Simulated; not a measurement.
Steps from a short run of molecular dynamics on a 2×2×2 supercell (16 atoms) of MgO (zincblende), relaxed with r2SCAN; forces from PBEsol in a plane-wave code, 4×4×4 mesh, Fermi-Dirac smearing of 0.069 eV, a Langevin thermostat at fixed volume, set at 800 K. Spin polarisation is off, nuclei are classical, and the run is far too short for thermal averages. The structure comes from a prototype and may be hypothetical.

Cell vectors in Å:
```
0.0000 4.5640 4.5640
4.5640 0.0000 4.5640
4.5640 4.5640 0.0000
```

Task: At 3 fs the positions in Å are
```
Mg   0.005   0.001  -0.017
O    1.121   1.146   1.155
Mg   2.262   2.272  -0.019
O    3.410   3.426   1.169
Mg   2.280  -0.020   2.283
O    3.441   1.112   3.430
Mg   4.610   2.298   2.277
O    5.706   3.435   3.442
Mg  -0.004   2.262   2.279
O    1.112   3.432   3.411
Mg   2.303   4.579   2.289
O    3.397   5.709   3.404
Mg   2.274   2.293   4.576
O    3.452   3.436   5.723
Mg   4.559   4.568   4.552
O    5.706   5.702   5.692
```
What are the forces, and how far does the free energy (smearing included) lie above that of step 0, with the atoms on their sites?

Result: 6.0 meV an atom; forces in eV/Å:
```
Mg  -0.202  -0.126   0.342
O    0.271  -0.291  -0.186
Mg   0.213   0.163   0.537
O    0.238  -0.171  -0.339
Mg   0.160   0.389   0.045
O   -0.204   0.539  -0.162
Mg  -0.616  -0.277   0.073
O   -0.009  -0.063  -0.222
Mg   0.047   0.293   0.075
O    0.423  -0.169   0.132
Mg  -0.512  -0.349  -0.256
O    0.254   0.051   0.332
Mg   0.254  -0.067  -0.332
O   -0.380  -0.159  -0.289
Mg  -0.022   0.119   0.184
O    0.083   0.117   0.066
```

Task: At 12 fs the positions in Å are
```
Mg   0.019  -0.013  -0.044
O    1.076   1.156   1.178
Mg   2.217   2.250  -0.071
O    3.383   3.431   1.241
Mg   2.297  -0.056   2.307
O    3.481   1.081   3.405
Mg   4.731   2.323   2.264
O    5.695   3.482   3.465
Mg  -0.023   2.218   2.288
O    1.047   3.443   3.388
Mg   2.327   4.611   2.305
O    3.339   5.729   3.396
Mg   2.260   2.320   4.592
O    3.533   3.463   5.769
Mg   4.535   4.576   4.517
O    5.693   5.699   5.676
```
What are the forces, and how far does the free energy (smearing included) lie above that of step 0, with the atoms on their sites?

Result: 56.0 meV an atom; forces in eV/Å:
```
Mg  -0.791   0.043   1.018
O    0.891  -0.920  -0.600
Mg   0.276   0.639   1.879
O    0.760  -0.490  -1.031
Mg   0.371   1.217  -0.211
O   -0.432   1.164   0.041
Mg  -2.163  -0.426   0.106
O    0.289  -0.388  -0.468
Mg   0.246   0.792   0.136
O    1.323  -0.513   0.341
Mg  -1.402  -1.118  -0.795
O    0.733   0.058   0.644
Mg   0.725  -0.248  -0.837
O   -1.357  -0.434  -0.846
Mg  -0.009   0.395   0.749
O    0.539   0.229  -0.126
```

Time and hardware: the PBEsol dynamics run behind this (16 atoms in its input) took 6.7 min on 4 threads (processor not recorded). Command: `dft run input.yaml --threads 4 --pin off --max-ram 3686MiB --backend cpu --events-out ev --progress --plain --runs-dir out`. The program was a development build.
